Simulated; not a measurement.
CdTe: reading a single point

```
CELL_PARAMETERS angstrom
2.27997 3.94902 0.00000
-2.27997 3.94902 0.00000
0.00000 0.00000 7.43548
ATOMIC_POSITIONS crystal
Cd 0.33333 0.33333 0.00000
Cd 0.66667 0.66667 0.50000
Te 0.33333 0.33333 0.37679
Te 0.66667 0.66667 0.87679
```

Single point with r2SCAN, no spin polarisation. Cutoff 500 eV, PAW datasets, 7×7×4 Γ-centred k mesh, fermi-dirac filling (width 0.1 eV).

- Stress: The pressure is 2.4 GPa (compression positive), so with the atoms held at these fractions the cell would first expand.
- Contacts: Cd–Te at 2.79 Å: least valence density 0.35 e/Å³ and ELF 0.38 there. These are pseudo-fields; inside the PAW spheres they differ from the all-electron ones.
- Charges: Bader charges in e: Cd +0.61, Te -0.61. In the mean Cd gives up most and Te takes most.
- Electronic structure: The gap is 1.41 eV, direct at the points sampled.

Origin: a known structure type with other elements, at an estimated volume, so it need not be a known compound. Caveats: no spin-orbit coupling, which can shift this gap by tenths of an eV.

The run behind this (4 atoms in its input) needed 44 s (wall time) on one thread (processor not recorded). The program was a development build.
